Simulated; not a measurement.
## How the functional changes LaMg3 (BiF3-type start)

The compound was started in one structure type and brought to zero pressure at each level (plane-wave PAW code unnamed, Gaussian smearing of 0.05 eV, scalar-relativistic unless SOC, spin–orbit coupling, is named).

Whether the compound forms in this structure isn't claimed.

The cell at PBEsol (neighbours within 15 % of each site's shortest distance, so a longer bond may be listed from one end only): It takes space group Fm-3m (No. 225, cubic). Conventional cell: a = 7.430 Å, b = 7.430 Å, c = 7.430 Å, α = 90.00°, β = 90.00°, γ = 90.00°. La (site symmetry m-3m) has 8 Mg at 3.22 Å as nearest neighbours. Mg (site symmetry m-3m) has 8 Mg at 3.22 Å as nearest neighbours. Around Mg (site symmetry -43m) lie 4 La at 3.22 Å and 4 Mg at 3.22 Å.

| level | cutoff (eV) | k-mesh | final group | a (Å) | V (Å³/atom) | gap (eV) | B0 (GPa) | E_f (eV/atom) |
| --- | --- | --- | --- | --- | --- | --- | --- | --- |
| PBEsol | 420 | 8×8×8 | Fm-3m | 7.430 | 25.63 | metal | 39 | -0.13 |

Estimate the row for PBE (420 eV, 8×8×8 mesh).

final group Fm-3m, a (Å) 7.510, V (Å³/atom) 26.47, gap (eV) metal, B0 (GPa) 37, E_f (eV/atom) -0.13.

Volumes against PBE: PBEsol −3.2 %. PBEsol < PBE is the usual order of volumes: a stronger gradient correction lowers the energy of inhomogeneous, expanded densities and so lengthens the bonds (here 1.1 % in length from PBEsol to PBE, a third of the change in volume). Of these two, the larger cell is the softer: stretching the PBEsol crystal to the PBE volume along its own (Murnaghan) curve would take its modulus to B0 (V0/V)^B0′ = 39 × (25.63/26.47)^3.5 = 35 GPa, against 37 GPa found, so volume alone would soften it more than is found. The functionals agree on the formation energy within the error of about 0.01 to 0.02 eV/atom.

Spin–orbit coupling is left out, which matters for the heaviest elements here. The PAW datasets were made for PBE. E_f is the formation energy from the elements run alike, at 0 K, without zero-point energy; it is good to about 0.01 eV/atom as a calculation.

All runs used the PAW datasets of the set soft_2.

Wall times with 4 atoms in the input, where recorded: PBEsol single point (5 runs), 2.1 to 12 s each on 4 threads (processor not recorded); PBE single point (8 runs), 2.7 to 37 s each on 2 threads of Intel Xeon Platinum 8259CL (Skylake/Cascade Lake). Launch command of the longest: `dft run input.yaml --threads 2 --pin off --max-ram 2662MiB --backend cpu --events-out ev --progress --plain --runs-dir out`. This isn't a like-for-like benchmark. Some hosts were shared, so the times are rough. The program was a development build.
